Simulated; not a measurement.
**Cd₃H: from a trial structure to a relaxed crystal**

These are results of an electronic-structure code, DFT PBE, scalar-relativistic, plane waves, PAW, not measurements. Cutoff 420 eV, Γ-centred k mesh, Gaussian smearing, no spin polarisation in the final step.

Cd₃H was placed on the A15 structure type (Pm-3n, No. 223), with H in place of Si, Cd in place of Cr, at a guessed volume.

```
CELL_PARAMETERS angstrom
5.43944 0.00000 0.00000
0.00000 5.43944 0.00000
0.00000 0.00000 5.43944
ATOMIC_POSITIONS crystal
Cd 0.00000 0.50000 0.25000
Cd 0.00000 0.50000 0.75000
Cd 0.25000 0.00000 0.50000
Cd 0.75000 0.00000 0.50000
Cd 0.50000 0.75000 0.00000
Cd 0.50000 0.25000 0.00000
H 0.00000 0.00000 0.00000
H 0.50000 0.50000 0.50000
```

Cell and atoms relax at zero pressure; the relaxation can't lower the symmetry of the start.

Energies over the elements count from the elements' standard structures at the same level (H₂ as a molecule), with no empirical corrections.

Question: Which crystal results?

Answer: It keeps Pm-3n (No. 223). The result has the A15 structure. Conventional cell: a = 5.419 Å. Around Cd lie 2 Cd at 2.71 Å, 4 H at 3.03 Å and 8 Cd at 3.32 Å; H is coordinated by 12 Cd at 3.03 Å.

```cif
data_structure
_symmetry_space_group_name_H-M 'Pm-3n'
_symmetry_Int_Tables_number 223
_cell_length_a 5.4188
_cell_length_b 5.4188
_cell_length_c 5.4188
_cell_angle_alpha 90.000
_cell_angle_beta 90.000
_cell_angle_gamma 90.000
_cell_volume 159.11
loop_
_atom_site_label
_atom_site_type_symbol
_atom_site_symmetry_multiplicity
_atom_site_Wyckoff_symbol
_atom_site_fract_x
_atom_site_fract_y
_atom_site_fract_z
_atom_site_occupancy
Cd1 Cd 6 c 0.00000 0.50000 0.25000 1
H1 H 2 a 0.00000 0.00000 0.00000 1
```

Question: What are its volume, energy, density and gap?

Answer: The volume per atom is 19.89 Å³ and the density is 7.06 g/cm³. The energy over the elements is 0.47 eV/atom and the gap on the 8×8×8 mesh is 0 eV (a metal).

The final run used a 8×8×8 mesh on its 8-atom cell and 0.10 eV smearing. For metals, differences of a few meV/atom aren't resolved. A structure relaxed within its symmetry needn't be a true minimum. The steps took roughly 110 core-seconds in all.

Cost: 2 runs of about 1.8 core-minutes in all, on Intel Xeon Platinum 8259CL (Skylake/Cascade Lake) (shared hosts).